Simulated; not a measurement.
# Zn4TeO3 (ordering on zincblende) by several functionals

All numbers come from an electronic-structure code. Note: simulated data, non-magnetic, for a generated structure that need not be the stable one.

The cell is Zn4TeO3 as one 8-atom ordering (P-43m) on the zincblende lattice; cell and atoms were relaxed with r2SCAN. Space group P-43m (No. 215), cubic; a = 4.943 Å in the conventional setting, 15.10 Å³ an atom. O has 4 Zn at 2.06 Å; Zn has 3 O at 2.06 Å and 1 Te at 2.46 Å; Te has 4 Zn at 2.46 Å.

```cif
data_structure
_symmetry_space_group_name_H-M 'P-43m'
_symmetry_Int_Tables_number 215
_cell_length_a 4.9430
_cell_length_b 4.9430
_cell_length_c 4.9430
_cell_angle_alpha 90.000
_cell_angle_beta 90.000
_cell_angle_gamma 90.000
_cell_volume 120.78
loop_
_atom_site_label
_atom_site_type_symbol
_atom_site_symmetry_multiplicity
_atom_site_Wyckoff_symbol
_atom_site_fract_x
_atom_site_fract_y
_atom_site_fract_z
_atom_site_occupancy
O1 O 3 d 0.50000 0.00000 0.00000 1
Zn1 Zn 4 e 0.21253 0.78747 0.78747 1
Te1 Te 1 b 0.50000 0.50000 0.50000 1
```

Relaxed lattice by functional, symmetry kept:

| functional | k mesh | a (Å) | volume (Å³/atom) |
| --- | --- | --- | --- |
| PBE | 6×6×6 | 5.012 | 15.73 |
| r2SCAN | 6×6×6 | 4.943 | 15.10 |

Band edges at fixed r2SCAN geometry:

| level | k mesh | gap (eV) | kind | edges | least direct gap (eV) |
| --- | --- | --- | --- | --- | --- |
| PBE | 6×6×6 | none (overlap 0.02) | – | – | – |
| PBE+SOC | 6×6×6 | none (overlap 0.03) | – | – | – |
| r2SCAN | 6×6×6 | 0 | – | – | – |

All runs use a smearing of 0.02 eV.
Wave cutoffs: 420 eV, 500 eV (r2SCAN).
Points off the special ones are mesh points or PBE's searched band edges, reused at the other levels.

With r2SCAN the gap closes, the bands meeting at Γ. PBE+SOC gives no gap: the lowest nominally empty band dips 0.03 eV below the top of the last filled one (its bottom at Γ–R (0.10 of the way from Γ), the top at Γ), so the cell is a metal or semimetal at this level.

No level opens a gap, but no hybrid is among them, and semilocal functionals can close a real gap.

Only the levels marked +SOC include spin-orbit coupling.

Time and hardware: 5 timed runs behind this (inputs of 8 atoms) took 11 to 45 s of wall time each (median 13 s), on 2 threads of AMD EPYC 7R13 (Zen 3), plus one NVIDIA H100 GPU for one of the runs. Among them: PBE band structure, 11 s on 2 threads; r2SCAN single point, 11 s on 2 threads; PBE relaxation, 39 s on 2 threads; r2SCAN relaxation, 45 s on 2 threads. Launch command of the longest: `dft run input.yaml --threads 2 --pin off --max-ram 18432MiB --backend cpu --events-out ev --progress --plain --runs-dir out`. Each time covers all that its run computed. The hosts were shared, so the times are rough. The program was a development build.
